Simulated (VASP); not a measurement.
**BaF$_{2}$ in VASP 6.6.1, single-point calculation**

INCAR

```
NSW = 0
ENCUT = 520
GGA = PE
ISMEAR = -4
LREAL = .FALSE.
ISIF = 2
EDIFF = 1E-7
SIGMA = 0.2
LCHARG = .FALSE.
IBRION = -1
NBANDS = 19
PREC = Accurate
NELM = 120
LWAVE = .FALSE.
LASPH = .TRUE.
```

KPOINTS

```
KPOINTS created by Atomic Simulation Environment
0
Gamma
8 8 8
0 0 0
```

POSCAR

```
Ba F
 1.0000000000000000
     0.0000000000000000    2.9732772209000000    2.9732772209000000
     2.9732772209000000    0.0000000000000000    2.9732772209000000
     2.9732772209000000    2.9732772209000000    0.0000000000000000
 Ba  F
   1   2
Cartesian
  0.0000000000000000  0.0000000000000000  0.0000000000000000
  1.4866386104500000  1.4866386104500000  1.4866386104500000
  4.4599158313500000  4.4599158313500000  4.4599158313500000
```

The recommended PBE PAW datasets give the neutral cell 24 valence electrons.

Command

```
mpirun -np 1 vasp_std
```

How does this run end, and what does it give?

It converged. Results: gap between bands v and c on the k mesh 7.29 eV; least direct gap on the k mesh 7.47 eV; pressure 13.2 GPa. Band v is the last that the valence electrons fill when counted band by band, and c is the next.

OSZICAR

```
N       E                     dE             d eps       ncg     rms          rms(c)
DAV:   1     0.142990660462E+03    0.14299E+03   -0.13422E+04  1110   0.120E+03
DAV:   2    -0.116258051915E+02   -0.15462E+03   -0.15104E+03  1346   0.266E+02
DAV:   3    -0.184349865325E+02   -0.68092E+01   -0.67810E+01  1426   0.557E+01
DAV:   4    -0.185207972038E+02   -0.85811E-01   -0.85684E-01  1314   0.627E+00
DAV:   5    -0.185227232995E+02   -0.19261E-02   -0.19260E-02  1285   0.704E-01    0.950E+00
DAV:   6    -0.167443059767E+02    0.17784E+01   -0.68886E+00  1150   0.227E+01    0.519E+00
DAV:   7    -0.167589058692E+02   -0.14600E-01   -0.41907E-01  1216   0.447E+00    0.273E+00
DAV:   8    -0.167767218665E+02   -0.17816E-01   -0.70442E-02  1111   0.266E+00    0.415E-01
DAV:   9    -0.167808476931E+02   -0.41258E-02   -0.21533E-02  1180   0.107E+00    0.130E-01
DAV:  10    -0.167835681160E+02   -0.27204E-02   -0.38157E-03  1126   0.439E-01    0.850E-02
DAV:  11    -0.167835809638E+02   -0.12848E-04   -0.69380E-04  1277   0.203E-01    0.338E-02
DAV:  12    -0.167835753119E+02    0.56519E-05   -0.75189E-05  1168   0.635E-02    0.687E-03
DAV:  13    -0.167835755026E+02   -0.19076E-06   -0.67229E-06  1292   0.202E-02    0.196E-03
DAV:  14    -0.167835757346E+02   -0.23197E-06   -0.27731E-07  1224   0.411E-03    0.824E-04
DAV:  15    -0.167835758505E+02   -0.11592E-06   -0.11686E-07   950   0.266E-03    0.317E-04
DAV:  16    -0.167835758368E+02    0.13688E-07   -0.80326E-09   646   0.716E-04
   1 F= -.16783576E+02 E0= -.16783576E+02  d E =0.000000E+00
```

On sound settings PBE gives a gap of 7.29 eV on its mesh and a pressure of 13.2 GPa for the intended cell.

The VASP run behind this (3 atoms in its input) needed 18 s of wall time on one MPI rank of Intel Xeon Platinum 8488C. The host was shared with other jobs.
